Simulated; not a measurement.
Elements on the sites of an ideal bcc lattice, at a guessed lattice constant:

```
CELL_PARAMETERS angstrom
7.36806 0.00000 0.00000
0.00000 7.36806 0.00000
0.00000 0.00000 7.36806
ATOMIC_POSITIONS crystal
Au 0.50000 0.00000 0.00000
Au 0.25000 0.25000 0.25000
Au 0.50000 0.50000 0.00000
Au 0.50000 0.00000 0.50000
Au 0.00000 0.50000 0.50000
Au 0.25000 0.75000 0.25000
Au 0.25000 0.25000 0.75000
Au 0.75000 0.75000 0.25000
Pb 0.00000 0.00000 0.00000
Pb 0.00000 0.50000 0.00000
Pb 0.00000 0.00000 0.50000
Pb 0.75000 0.25000 0.25000
Pb 0.50000 0.50000 0.50000
Pb 0.75000 0.25000 0.75000
Pb 0.25000 0.75000 0.75000
Pb 0.75000 0.75000 0.75000
```

Cell and atoms were relaxed without symmetry on coarser meshes and computed once more. All numbers below come from DFT PBE, scalar-relativistic, plane waves, PAW.

Settings: cutoff 420 eV, Γ-centred mesh 5×4×5 on the computed 16-atom cell, Gaussian smearing of 0.10 eV; no spin polarisation.

The relaxation ran on 2×2×2 (shifted) and then 3×3×3 k points with a smearing of 0.1 eV, from sites shaken by 0.02 Å.

What does the relaxation give?

A volume of 25.50 Å³/atom and no gap on the mesh. It lies 0.02 eV/atom below the elements' standard states (static lattices, no corrections for gases). The atoms leave their sites by 1.02 Å (root mean square) and 1.51 Å at most, and the cell stretches by up to 19.1 % at fixed volume, so the lattice hasn't survived.

```yaml
crystal:
  lattice:
    - [7.53484, -0.81930, 0.53601]
    - [-0.78532, 7.96847, -0.50522]
    - [0.48539, -0.45113, 6.92508]
  atoms:
    - { symbol: Au, position: [0.57638, 0.92954, 0.90571] }
    - { symbol: Au, position: [0.32105, 0.13723, 0.07734] }
    - { symbol: Au, position: [0.47159, 0.58198, 0.99676] }
    - { symbol: Au, position: [0.42330, 0.10320, 0.65157] }
    - { symbol: Au, position: [0.99788, 0.39922, 0.53892] }
    - { symbol: Au, position: [0.37911, 0.84972, 0.30270] }
    - { symbol: Au, position: [0.18587, 0.33894, 0.84021] }
    - { symbol: Au, position: [0.74053, 0.77458, 0.23288] }
    - { symbol: Pb, position: [0.97490, 0.98249, 0.93187] }
    - { symbol: Pb, position: [0.05702, 0.58471, 0.18238] }
    - { symbol: Pb, position: [0.07101, 0.02843, 0.43940] }
    - { symbol: Pb, position: [0.70605, 0.16250, 0.32333] }
    - { symbol: Pb, position: [0.40391, 0.42283, 0.38105] }
    - { symbol: Pb, position: [0.71569, 0.31943, 0.88622] }
    - { symbol: Pb, position: [0.24217, 0.72191, 0.69959] }
    - { symbol: Pb, position: [0.74199, 0.66896, 0.61918] }
```

Spin-orbit coupling is left out, which matters for the bands of heavy elements.

Cost: 2 runs of about 12 core-minutes in all (earlier runs that led there not counted), on Intel Xeon 6975P-C (Granite Rapids) (shared hosts).